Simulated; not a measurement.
The calculation used an electronic-structure code, DFT PBE, scalar-relativistic, plane waves, PAW. All cells share a 420 eV cutoff and Γ-centred k meshes spaced about 0.3 Å⁻¹ or finer (0.25 for metals, 2π included). No spin polarisation.

All energies are static (0 K, no zero-point motion).

Two forms of Cu₃C were relaxed alike.

1. Space group Pm-3m (No. 221), cubic, a = 3.838 Å. Cu is surrounded by 2 C at 1.92 Å and 8 Cu at 2.71 Å; C has 6 Cu at 1.92 Å.

2. Space group Cmcm (No. 63), orthorhombic, a = 6.372 Å, b = 4.747 Å, c = 5.828 Å. Cu on a site of symmetry m has 2 C at 2.00–2.10 Å and 7 Cu at 2.47–2.63 Å; around Cu on a site of symmetry 2/m lie 2 C at 2.01 Å and 8 Cu at 2.49–2.63 Å; C is surrounded by 6 Cu at 2.00–2.10 Å.

Question: Which form is favoured at zero pressure, and by what margin per atom?

Answer: Cell 1 is lower, by 68 meV/atom. Cell 1 has the anti-ReO3 type, space group Pm-3m (No. 221), 14.1 Å³/atom and no gap on its mesh; cell 2 has space group Cmcm (No. 63), 11.0 Å³/atom and no gap. The lower one is the more open, so pressure narrows the difference. Even the lower one lies +0.56 eV/atom against the reference forms of the elements (uncorrected), so neither is stable at this level. Both come from trial cells of a structure search.

Cell 1 has imaginary phonons (to 109i cm⁻¹), so it is a saddle point at this level. A kick in its own cell came back all the same. Other cells relaxed within their symmetry can be saddle points.

Wall time of the runs, where recorded: PBE cell relaxation (2 runs, 4 to 8 atoms), 14 s to 5.2 min each on one thread; PBE phonon run, 5.4 min on 3 threads. They ran on Arm Neoverse V1. The times give a sense of scale, and aren't a controlled comparison. The hosts were shared, so the times are rough. The program was a development build.
